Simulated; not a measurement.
**Y, dhcp: geometry optimisation**

All numbers below come from DFT, LDA (PW92), plane waves (420 eV) with PAW, scalar-relativistic. The PAW files were generated under PBE, with cores re-solved for the functional.

k-point mesh 10×10×3, Fermi-Dirac smearing 0.1 eV, no spin polarisation. Cell and atoms relax.

Starting structure:

```
Y
1.0
     3.60075    0.00000    0.00000
    -1.80038    3.11834    0.00000
     0.00000    0.00000   11.76006
Y
4
Direct
  0.00000 0.00000 0.00000
  0.00000 0.00000 0.50000
  0.33333 0.66667 0.25000
  0.66667 0.33333 0.75000
```

Task: What cell does the relaxation end in?

Result: P6_3/mmc with a = 3.489 Å, c = 11.219 Å (c/a = 3.216); 29.57 Å³ per atom against 33.01 at the start (-10.4 %).

Task: How much energy does the relaxation gain?

Result: 49.0 meV per atom.

Path of the relaxation (the plane waves are chosen anew near the end, which can shift the energy a little):

| step | E − E(final) (meV/atom) | V (Å³/atom) | P (GPa) | max force (eV/Å) |
| --- | --- | --- | --- | --- |
| 0 | 49.03 | 33.012 | -4.11 | 0.000 |
| 1 | 0.03 | 29.430 | 0.19 | 0.000 |
| 2 | -0.07 | 29.568 | -0.02 | 0.000 |
| 3 | 0.00 | 29.568 | -0.02 | 0.000 |

Run time: the run behind this (4 atoms in its input) took 26 s on 2 threads of AMD EPYC 7571. The command was `dft run input.yaml --threads 2 --pin off --max-ram 5120MiB --backend cpu --events-out ev --progress --plain --runs-dir out`. The host was shared, and the program was a development build.
